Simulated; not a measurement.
**CoPdO₂, a strained cell with displaced atoms**

```yaml
crystal:
  lattice:
    - [1.36489, 2.40740, 0.01602]
    - [-1.39602, 2.42537, -0.00347]
    - [0.05121, -1.59574, 5.90919]
  atoms:
    - { symbol: Pd, position: [0.97282, 0.00751, 0.99030] }
    - { symbol: Co, position: [0.48711, 0.49441, 0.49708] }
    - { symbol: O, position: [0.02871, 0.20368, 0.30386] }
    - { symbol: O, position: [0.81052, 0.99487, 0.66014] }
```

Level: LDA, with U_eff = 6.05 eV on Co d (all-electron-ortho-atomic projectors), non-collinear spin; 420 eV; 7×7×3 (shifted by 0, 0, 0.5 steps) mesh; methfessel-paxton occupations (width 0.0116 eV); the program, fixed geometry.

Magnetic state (reached from a saved solution, and it need not be the lowest): Co2 along (-0.50, 0.87, 0.00).

Stress: The pressure is 25.6 GPa (compression positive), so with the atoms held at these fractions the cell would first expand; the forces are large, so a full relaxation may end otherwise. The principal stresses 16.7, 19.8, 40.3 GPa differ, so its shape would change too.
Charges: Bader charges in e: Co +1.38, Pd +0.53, O -0.98 to -0.93. In the mean Co gives up most and O takes most.
Forces: The largest is on Co2: 6.62 eV/Å, components (-5.28, 2.74, -2.89). It makes 170° with the line to a nearest neighbour, O4 at 1.65 Å, pointing away from it.
Contacts: Co–O at 1.65 Å: least valence density 1.43 e/Å³ and ELF 0.31 there. Pd–O at 1.87 Å: least valence density 1.10 e/Å³ and ELF 0.26 there. Both are smooth PAW fields, read partly inside the augmentation spheres.
Moments: Co2 2.23 μB of spin moment in Bader basins; net size 2.21 μB a cell.
At the Fermi level: It is a metal, with about 1.9 states/eV a cell as the mean within 0.25 eV of the Fermi level, mostly O p (44 %), Pd d (31 %) and Co d (17 %).

Origin: a strained cell with displaced atoms, so it need not be a known compound. Caveats: another magnetic order, which this cell may not hold, can open a gap; the k mesh is coarse if the cell is a metal; atoms or cell far from equilibrium.

It took 81 s on 2 threads of Intel(R) Xeon(R) 6975P-C (Granite Rapids), with other jobs on the host, peak memory 0.93 GiB, starting from a saved density. The time holds forces, stress, Bader, DOS, ELF.
